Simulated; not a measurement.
**O started on a Mg site in rocksalt MgO, 64 atoms, charge −2**

All numbers come from an electronic-structure code (PAW, plane waves, no spin–orbit coupling) at the single k point (¼, ¼, ¼) without its symmetry partners. The atoms were relaxed with PBEsol in a fixed cell; other functionals are single points on those atoms unless said otherwise. The valence top and gap of the host come from its small cell on a dense mesh, with the band extrema sought between the mesh points, lined up by the mean potential, PBEsol gap 4.62 eV, HSE06 gap 6.46 eV. The charge correction uses an assumed dielectric constant of 9.8.

Cell: a = 8.429 Å, b = 8.429 Å, c = 8.429 Å, α = 90.00°, β = 90.00°, γ = 90.00°.

Nearest atoms after relaxation, from the placed atom (for vacancies from the middle of the vacant sites): O at 2.06 Å, O at 2.06 Å, O at 2.06 Å, Mg at 2.19 Å, Mg at 2.19 Å, Mg at 2.19 Å, O at 2.76 Å, O at 2.84 Å.

Chemical potentials μ are those of reference phases of the elements at zero temperature by the same functional (the usual solids, diamond for C, grey Sn, and the molecules H2, N2, O2, F2, Cl2, Br2 and S8).

```
functional  E(defect) − E(host) − Σ nμ + q·E_VBM (eV)  monopole (eV)  alignment (eV)  formation energy at E_F = VBM (eV)  moment (μB)             wall time, shared host
    PBEsol                                      12.07           0.99            0.09                               13.15          2.0  12 s on NVIDIA GB200 (relaxation)
     HSE06                                      14.69           0.99            0.07                               15.75          2.0               17 s on NVIDIA GB200
```

**Question.** How does the monopole term follow by hand for this cubic cell?

**Answer.** q²·α·e²/(4πε₀)/(2εL) with the Madelung constant α = 2.837 and e²/4πε₀ = 14.40 eV·Å: 4 × 2.837 × 14.40 / (2 × 9.8 × 8.429) = 0.99 eV.

HSE06 one-electron levels near the gap (the ten most localised at most), from the host's valence top, not corrected for the charge's images:

| level (eV) | spin | filling | atoms sharing it | element of the atom with most weight |
| --- | --- | --- | --- | --- |
| -0.16 | up | 1.00 | 12.4 | O |
| -0.16 | up | 1.00 | 12.5 | O |
| -0.14 | down | 1.00 | 8.0 | O |
| -0.12 | up | 1.00 | 7.0 | O |
| -0.12 | down | 1.00 | 15.2 | O |
| 0.59 | up | 1.00 | 4.8 | O |
| 0.59 | up | 1.00 | 4.8 | O |
| 0.73 | down | 1.00 | 5.5 | O |
| 4.74 | down | 0.00 | 2.5 | O |
| 4.74 | down | 0.00 | 2.5 | O |

All elements are taken at their own reference at once; growth conditions shift these energies, within the limits that competing phases set.

One k point and a cell of this size can leave errors of several tenths of an eV in such numbers.
